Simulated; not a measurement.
MgNi2S3: rattling a relaxed structure

The cell was found from a structure generator's guess, not taken from experiment.

Method: DFT PBE, scalar-relativistic, plane waves, PAW. Cutoff 420 eV; k points 12×12×6 on the computed 6-atom cell (Γ-centred); Gaussian smearing, width 0.10 eV; no spin polarisation.

The cell below (6 atoms, space group P-3m1 (No. 164)) is relaxed within its symmetry.

```
Mg Ni S
1.0
     3.49595    0.00000    0.00000
    -1.74797    3.02758    0.00000
     0.00000    0.00000    8.33531
Mg Ni S
1 2 3
Direct
  0.00000 0.00000 0.50000
  0.66667 0.33333 0.83688
  0.33333 0.66667 0.16312
  0.33333 0.66667 0.69407
  0.66667 0.33333 0.30593
  0.00000 0.00000 0.00000
```

For the test a repeat of it with 12 atoms (edges 3.50, 6.06, 8.34 Å) was strained at random (σ = 1.5 % a component), the atoms were moved at random (σ = 0.10 Å), and all was relaxed again on a coarse 6×4×4 mesh (in the run’s order of axes) with 0.20 eV smearing, with no symmetry imposed.

No Hubbard U is applied to the 3d shell of Ni. Trial moments died out on the coarse mesh, so the last step has no spin; another magnetic start might hold.

Q: Does it come back?

A: It returns, within 1 meV/atom of the unmoved cell on that mesh and with the same symmetry when read at 0.1 Å (Cm at 0.01 Å, so small strains and shifts remain). So it is stable against the distortions that fit this cell and that this random move excites. Modes that don't fit the cell aren't tested. Another cell of MgNi2S3 relaxed alike but with spin, in P6_3/mmc, lies 55 meV/atom lower, so this cell isn't the stable form at this level.

Wall time of the runs with 6 to 12 atoms in the input, where recorded: PBE single point (2 runs), 11 to 28 s each; PBE cell relaxation (3 runs), 90 s to 9.3 min each. They ran on one thread of Arm Neoverse V2. Launch command: `dft run input.yaml --threads 1 --pin off --max-ram 2560MiB --backend cpu --events-out ev --progress --plain --runs-dir out`. The times give a sense of scale, and aren't a controlled comparison. The hosts were shared, and the program was a development build.
